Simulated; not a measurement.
This Te2Pd3 structure is the end of a relaxation. The cell was found from a structure generator's guess, not taken from experiment.

Method: DFT PBE, scalar-relativistic, plane waves, PAW. Cutoff 420 eV, Γ-centred mesh, Gaussian smearing, no spin polarisation.

```cif
data_structure
_symmetry_space_group_name_H-M 'P 1'
_symmetry_Int_Tables_number 1
_cell_length_a 4.1034
_cell_length_b 4.1034
_cell_length_c 6.4124
_cell_angle_alpha 90.000
_cell_angle_beta 90.000
_cell_angle_gamma 90.000
_cell_volume 107.97
loop_
_atom_site_label
_atom_site_type_symbol
_atom_site_fract_x
_atom_site_fract_y
_atom_site_fract_z
_atom_site_occupancy
Te1 Te 0.00000 0.00000 0.71590 1
Te2 Te 0.50000 0.50000 0.28831 1
Pd1 Pd 0.50000 0.00000 0.98108 1
Pd2 Pd 0.00000 0.50000 0.98108 1
Pd3 Pd 0.00000 0.00000 0.30363 1
```

Energies over the elements count from the elements' standard structures at the same level, with no fitted energy shifts.

(1) What space group does it have?

(2) What is its formation energy per atom?

(3) Is it a metal?

Answers

(1) P4mm (No. 99). Conventional cell: a = 4.103 Å, c = 6.412 Å. Around Te on its first site lie 5 Pd at 2.64–2.66 Å; Te on its second site is surrounded by 8 Pd at 2.84–2.90 Å; Pd on a site of symmetry 2mm is surrounded by 2 Te at 2.66 Å, 2 Te at 2.84 Å and 6 Pd at 2.90–2.91 Å; Pd on a site of symmetry 4mm has 1 Te at 2.64 Å, 4 Te at 2.90 Å and 4 Pd at 2.91 Å.

(2) −0.29 eV/atom. Whether it is stable depends on the other phases of the system, which aren't compared here.

(3) Yes, bands cross the Fermi level on the 10×10×6 mesh.

The last run used a 10×10×6 mesh (in the run's order of axes) for its 5-atom cell and Gaussian smearing of 0.10 eV. Spin–orbit coupling, which can matter for Te, is left out. The reference form of Te is held partly by dispersion forces, which this level lacks. A structure relaxed within its symmetry needn't be a true minimum.

Wall times with 5 atoms in the input, where recorded: PBE single point (2 runs), 8 to 33 s each; PBE cell relaxation, 80 s. They ran on one thread of Intel Xeon Platinum 8259CL (Skylake/Cascade Lake). Launch command: `dft run input.yaml --threads 1 --pin off --max-ram 3072MiB --backend cpu --events-out ev --progress --plain --runs-dir out`. The times give a sense of scale, and aren't a controlled comparison. The hosts were shared, so the times are rough. The program was a development build.
